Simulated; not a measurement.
An input:

```yaml
crystal:
  lattice:
    - [14.0, 0.0, 0.0]
    - [0.0, 14.4, 0.0]
    - [0.0, 0.0, 14.8]
  atoms:
    - { symbol: Cl, position: [0.5, 0.5, 0.5], spin: 1.0 }
  symmetry: { detect: false, time_reversal: true }
hamiltonian:
  xc: lda
  pseudopotentials:
    kind: paw
    paw:
      Cl: "pseudopotentials/Cl.paw"
basis:
  ecutwfc: 420
  fft_grid_basis: typed
kpoints:
  mp_grid: { grid: [1, 1, 1], shift: [0, 0, 0] }
magnetization:
  spin_polarized: true
scf:
  occupations: { method: fermi_dirac, width: 0.01 }
```

Terminal output

```
Warning: the record states the generating functional pbe (its physics header spells it `PBE`), which answers neither for hamiltonian.xc's functional nor for the lda family's — results may be inconsistent (PPs are generated against a specific XC)
Engine: dft, aarch64-unknown-linux-gnu
Pseudopotentials: kind: paw
Pseudopotential: Cl, paw, valence charge 7, recommended cutoff 420 eV (normal) 
Functional definition: SPW92
  exchange = slater_x
  correlation = pw_c
Crystal: 1 atoms, lattice volume = 2983.680 Å³
Basis set: ecut = 420 eV, 58327 PW (Γ)
Bands: 8, of which v1, the nominal top of the filled ones, is band 4 counted from 1 (3 counted from 0)
Symmetry: 1 space group operations
k-points: 1
Non-local potential: Cl, projectors of the file, l = 0: 2, l = 1: 2, l = 2: 2
PAW form: soft (Blöchl's): semilocal exchange-correlation on the pseudo side does not see the compensation charge
PAW frozen core: Cl, regenerated for the run's functional, and the local potential with it (the file was generated under x = pbe(κ = 0.804, μ = 0.2195149727645171), c = pbe(β = 0.06672455060314922))
PAW one-centre angular grid: Cl, 110 points (default); XC on 64 Gauss nodes
Initial density: superposition of atomic densities (neutral atoms: chi_scale 0, normalization atom)
Starting moments: Σ|m| = 1 μB on 1 of 1 site
Initial wavefunctions: pseudopotential atomic-orbital guess
Functional: x = slater, c = lda
iter 1 solved again at ethr=2.94e-5 eV; its pass at ethr=3.10e-3 eV (dr2=2.06e-3 eV) is discarded
SCF iter   1: F=—  HF=-1042.007487 eV  |F-HF|=—  |Δ(HF+E_count)|=         —  Δρ=2.85e-4 (↑2.85e-4 ↓2.31e-4)  dr2=2.07e-3  dr2_m=5.69e-4  M=1.000 μB ∫|m|=1.000 μB  β_m=0.30  ethr=2.94e-5  ⟨swp⟩=4.5  Hψ=179  notcnv=0
spin=Collinear: Resta preconditioning applied to the charge; magnetization (m = ρ↑ − ρ↓) channel mixes plain (no charge-response kernel on spin).
SCF iter   2: F=—  HF=-1042.007349 eV  |F-HF|=—  |Δ(HF+E_count)|=   1.38e-4  Δρ=1.92e-4 (↑1.92e-4 ↓1.56e-4)  dr2=8.73e-4  dr2_m=2.84e-4  M=1.000 μB ∫|m|=1.000 μB  β_m=0.30  ethr=2.94e-5  ⟨swp⟩=4.0  Hψ=31  notcnv=0
spin-set hold released at iteration 2 (site moments show no strong build): the magnetisation degrees of freedom join the quasi-Newton model from the next iteration; the mixer history was kept
SCF iter   3: F=—  HF=-1042.007223 eV  |F-HF|=—  |Δ(HF+E_count)|=   1.25e-4  Δρ=8.79e-5 (↑8.79e-5 ↓6.40e-5)  dr2=6.03e-5  dr2_m=1.48e-4  M=1.000 μB ∫|m|=1.000 μB  β_m=0.30  ethr=1.25e-5  ⟨swp⟩=3.0  Hψ=33  notcnv=0
SCF iter   4: F=—  HF=-1042.007254 eV  |F-HF|=—  |Δ(HF+E_count)|=   3.12e-5  Δρ=4.11e-5 (↑4.11e-5 ↓1.96e-5)  dr2=8.85e-5  dr2_m=1.26e-5  M=1.000 μB ∫|m|=1.000 μB  β_m=0.65  ethr=8.61e-7  ⟨swp⟩=3.0  Hψ=35  notcnv=0
SCF iter   5: F=—  HF=-1042.007341 eV  |F-HF|=—  |Δ(HF+E_count)|=   8.68e-5  Δρ=8.76e-5 (↑5.80e-6 ↓8.76e-5)  dr2=1.55e-4  dr2_m=4.96e-5  M=1.000 μB ∫|m|=1.000 μB  β_m=0.53  ethr=8.61e-7  ⟨swp⟩=3.0  Hψ=34  notcnv=0
SCF iter   6: F=—  HF=-1042.007345 eV  |F-HF|=—  |Δ(HF+E_count)|=   4.06e-6  Δρ=1.30e-4 (↑4.27e-6 ↓1.30e-4)  dr2=3.32e-4  dr2_m=1.12e-4  M=1.000 μB ∫|m|=1.000 μB  β_m=0.34  ethr=8.61e-7  ⟨swp⟩=1.5  Hψ=20  notcnv=0
SCF iter   7: F=—  HF=-1042.007346 eV  |F-HF|=—  |Δ(HF+E_count)|=   6.51e-7  Δρ=2.99e-5 (↑3.91e-6 ↓2.99e-5)  dr2=1.70e-5  dr2_m=6.22e-6  M=1.000 μB ∫|m|=1.000 μB  β_m=0.67  ethr=8.61e-7  ⟨swp⟩=1.0  Hψ=16  notcnv=0
SCF iter   8: F=—  HF=-1042.007363 eV  |F-HF|=—  |Δ(HF+E_count)|=   1.69e-5  Δρ=9.12e-6 (↑5.72e-7 ↓9.12e-6)  dr2=1.62e-6  dr2_m=5.52e-7  M=1.000 μB ∫|m|=1.000 μB  β_m=0.39  ethr=2.43e-7  ⟨swp⟩=3.5  Hψ=32  notcnv=0
iter 9 did not close the SCF: its close was put off for the exchange–correlation potential of the local minority spin (scf_convergence_deferred on its scf_iter line)
SCF iter   9: F=-1042.007363 eV  HF=-1042.007363 eV  |F-HF|=1.30e-7  |Δ(HF+E_count)|=   3.48e-7  Δρ=1.11e-6 (↑2.06e-7 ↓1.11e-6)  dr2=2.54e-8  dr2_m=8.85e-9  M=1.000 μB ∫|m|=1.000 μB  β_m=0.35  ethr=1.43e-9  ⟨swp⟩=1.0  Hψ=46  notcnv=0
Mixer restart at iter 9: flushing history
SCF iter  10: F=—  HF=-1042.007363 eV  |F-HF|=—  |Δ(HF+E_count)|=         —  Δρ=3.00e-7 (↑1.12e-7 ↓3.00e-7)  dr2=1.35e-9  dr2_m=7.57e-10  M=1.000 μB ∫|m|=1.000 μB  β_m=0.35  ethr=4.52e-9  ⟨swp⟩=1.5  Hψ=18  notcnv=0
iter 11 did not close the SCF: its close was put off for the readings that it lacked (scf_convergence_deferred on its scf_iter line)
SCF iter  11: F=-1042.007363 eV  HF=-1042.007363 eV  |F-HF|=1.40e-8  |Δ(HF+E_count)|=   1.08e-8  Δρ=5.01e-7 (↑7.36e-8 ↓5.01e-7)  dr2=4.91e-9  dr2_m=1.73e-9  M=1.000 μB ∫|m|=1.000 μB  β_m=0.35  ethr=1.93e-11  ⟨swp⟩=1.5  Hψ=28  notcnv=0
iter 12 did not close the SCF: its close was put off for the readings that it lacked (scf_convergence_deferred on its scf_iter line)
SCF iter  12: F=-1042.007363 eV  HF=-1042.007363 eV  |F-HF|=9.31e-9  |Δ(HF+E_count)|=   3.26e-9  Δρ=2.68e-7 (↑6.21e-8 ↓2.68e-7)  dr2=1.10e-9  dr2_m=5.73e-10  M=1.000 μB ∫|m|=1.000 μB  β_m=0.39  ethr=1.93e-11  ⟨swp⟩=1.0  Hψ=40  notcnv=0
iter 13 did not close the SCF: its close was put off for the readings that it lacked (scf_convergence_deferred on its scf_iter line)
SCF iter  13: F=-1042.007363 eV  HF=-1042.007363 eV  |F-HF|=1.01e-9  |Δ(HF+E_count)|=   8.28e-9  Δρ=2.52e-7 (↑2.54e-8 ↓2.52e-7)  dr2=1.14e-9  dr2_m=4.60e-10  M=1.000 μB ∫|m|=1.000 μB  β_m=0.33  ethr=1.57e-11  ⟨swp⟩=1.0  Hψ=44  notcnv=0
iter 14 did not close the SCF: its close was put off for the readings that it lacked (scf_convergence_deferred on its scf_iter line)
SCF iter  14: F=-1042.007363 eV  HF=-1042.007363 eV  |F-HF|=4.71e-9  |Δ(HF+E_count)|=   3.70e-9  Δρ=2.34e-7 (↑3.13e-8 ↓2.34e-7)  dr2=1.07e-9  dr2_m=3.71e-10  M=1.000 μB ∫|m|=1.000 μB  β_m=0.25  ethr=1.57e-11  ⟨swp⟩=1.0  Hψ=41  notcnv=0
iter 15 met the thresholds in force, and the SCF goes on: an eigenvalue changes by 104.02 meV, over its tolerance of 1.00 meV (output.eigenvalues, Limitations)
SCF iter  15: F=-1042.007363 eV  HF=-1042.007363 eV  |F-HF|=1.89e-9  |Δ(HF+E_count)|=   2.57e-9  Δρ=3.68e-8 (↑1.91e-8 ↓3.68e-8)  dr2=3.03e-11  dr2_m=8.73e-12  M=1.000 μB ∫|m|=1.000 μB  β_m=0.31  ethr=1.53e-11  ⟨swp⟩=1.0  Hψ=40  notcnv=0
iter 16 met the thresholds in force, and the SCF goes on: an eigenvalue changes by 58.36 meV, over its tolerance of 1.00 meV (output.eigenvalues, Limitations)
SCF iter  16: F=-1042.007363 eV  HF=-1042.007363 eV  |F-HF|=2.87e-10  |Δ(HF+E_count)|=   1.62e-9  Δρ=1.02e-7 (↑9.46e-9 ↓1.02e-7)  dr2=1.76e-10  dr2_m=8.37e-11  M=1.000 μB ∫|m|=1.000 μB  β_m=1.00  ethr=1.00e-12  ⟨swp⟩=1.0  Hψ=44  notcnv=0
Mixer restart at iter 16: flushing history
SCF iter  17: F=-1042.007363 eV  HF=-1042.007363 eV  |F-HF|=2.84e-9  |Δ(HF+E_count)|=  1.43e-11  Δρ=7.19e-7 (↑1.91e-8 ↓7.19e-7)  dr2=1.02e-8  dr2_m=3.35e-9  M=1.000 μB ∫|m|=1.000 μB  ethr=1.00e-12  ⟨swp⟩=1.0  Hψ=45  notcnv=0
SCF 1 converged in 17 iterations: F = -1042.007363 eV  dr2 = 1.02e-8
iteration 17: the least curvature of the free energy that was read at this close is 0.469 (0.985 in the run's own bands): not negative
smearing (spin ↓): bands 1 to 3 share 2.000 electrons (bands counted from 0; each is filled to between 0.6666 and 0.6668 of a full level; at each k-point the levels lie within 6.1e-6 eV, against a smearing width of 0.0100 eV). The entropy term TS of this state is 0.0191 eV
SCF converged after 17 iterations
an eigenvalue changed by more than its tolerance at an iteration that met the thresholds in force, so the SCF went on 2 times, its first undamped step at iteration 16: the last check found none over its tolerance
Magnetization: 1.0000 μB (4.0000 up, 3.0000 down)
Absolute magnetization: 1.0001 μB (∫|ρ↑−ρ↓|, with the PAW one-centre terms)
Spin contamination: 0.0007 ħ² per cell (⟨S²⟩ above its minimum at these occupations)
Per-site moments (μB) at R_I (Å): [(1.0000000678870862, 5.775)]
Free energy (F): -1042.007363 eV
Harris-Foulkes:  -1042.007363 eV  (|F-HF|=2.84e-9)
Internal energy: -1041.988268 eV  (E = F + TS)
E sigma→0 (E₀):  -1041.997816 eV
Entropy (-TS):   -0.019095 eV (-19.095 meV/atom)
Fermi energy:    -8.194006 eV
--- Per-component energies (eV) ---
  E_band       = -84.542159
  E_kinetic    = 157.881574
  E_local      = -709.293167  (includes V_loc(G=0)·N_el)
  E_nonlocal   = 30.457717
  E_hartree    = 275.584775
  E_xc         = -102.486692
  E_vxc        = -116.963005  (∫ρ·V_xc dr)
  E_paw        = -624.847645  (= ΣΔE_a)
  E_vpaw       = 2.205072  (= ΣTr[D̂ρ^β])
  E_aug_tail   = 0.000101  (compensation charges beyond the density's cutoff)
  E_ewald      = -69.475424
  E_core_change = 0.190492  (= ΣΔE_core)
  E_smearing   = -0.019095  (= −TS)
  E_closure    = 0.000000  (closes the sum)
  Σ components = -1042.007363   (vs F -1042.007363, Δ=0.00e0)
--- Band table (eV) ---
  k-point 0 ↑: bands = ["-21.0303", "-8.9892", "-8.9892", "-8.9892", "-0.3152", "0.3526", "0.5916", "0.6232"]
  k-point 0 ↓: bands = ["-20.1423", "-8.2009", "-8.2009", "-8.2009", "-0.2711", "0.3774", "0.6031", "0.6355"]
```

Launched by

```sh
dft run input.yaml --threads 4 --pin off --max-ram 8192MiB --backend cpu --events-out ev --progress --plain --runs-dir out
```

On 4 threads of Arm Neoverse V1 (shared host) this took about 8.9 s of wall time and 31 s of CPU time, with 1.3 GiB at the peak.
